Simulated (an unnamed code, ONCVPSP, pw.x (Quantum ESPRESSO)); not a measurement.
**Si: does the ONCV potential hold in the solid?**

* Element: Si (Z = 14)
* Generator: ONCVPSP 4.0.1.1 (patched build)
* Type: optimised norm-conserving Vanderbilt (ONCV)
* Functional: LDA (Perdew-Wang 92)
* Relativity: scalar-relativistic
* Frozen core: [Ne]
* Valence charge: 4
* Reference configuration: 3s2 3p2
* Partial waves: 3s: rc 1.75 bohr, ncon 4, nbas 9, qcut 4.2 1/bohr, 3 projectors, debl 1.2 Ha; 3p: rc 1.80 bohr, ncon 4, nbas 8, qcut 4.6 1/bohr, 2 projectors, debl 2.7 Ha; d scattering state at 0.29 Ha: rc 1.90 bohr, ncon 5, nbas 8, qcut 4.7 1/bohr, 1 projector
* Local potential: polynomial inside 1.10 bohr (lpopt 5, dvloc0 3 Ha)
* Core correction: none

Crystal test: diamond Si in pw.x 7.5, no spin, 9³ k-points, Fermi–Dirac smearing 0.01 Ry, cutoffs 40/160 Ry. The reference is all-electron LAPW (unnamed code) with the same functional, mesh and smearing; V0 and B0 come from Birch–Murnaghan fits to the pressures at five volumes. Errors are pseudo minus all-electron; Δ is the rms difference of the E(V) curves that follow from these fits, minima aligned, over ±6 % about the mean V0. Mesh and smearing are coarse, so the numbers serve the comparison and aren't converged zero-temperature values; the lattice is a test structure that the element need not adopt.

All-electron: a0 = 5.400 Å (V0 = 19.69 Å³/atom), B0 = 96.2 GPa.

Question: How far does the potential miss the all-electron equation of state?

Answer: mean pressure error (GPa): -0.65; a0 (Å): 5.388; a0 error (%): -0.23; B0 error (%): -0.8; Δ (meV/atom): 2.8.

```tsv
V (Å³/atom)	P all-electron (GPa)	P pseudo (GPa)
18.709	5.46	4.62
19.202	2.53	1.80
19.694	-0.03	-0.67
20.186	-2.29	-2.85
20.679	-4.26	-4.75
```

Question: At the middle volume, how do free energy and pressure move when the wave cutoff is lowered (ecutrho kept at four times it)?

Answer:

| cutoff (Ry) | shift of F (meV/atom) | shift of P (GPa) |
| --- | --- | --- |
| 18 | +24.4 | -0.61 |
| 24 | +6.5 | -0.08 |
| 32 | +1.1 | -0.05 |

The run at the middle volume (35 k-points, 7 iterations) took about 5.5 s on one core of a shared host (Intel(R) Xeon(R) 6975P-C, 192 threads, 756 GiB, load 315).
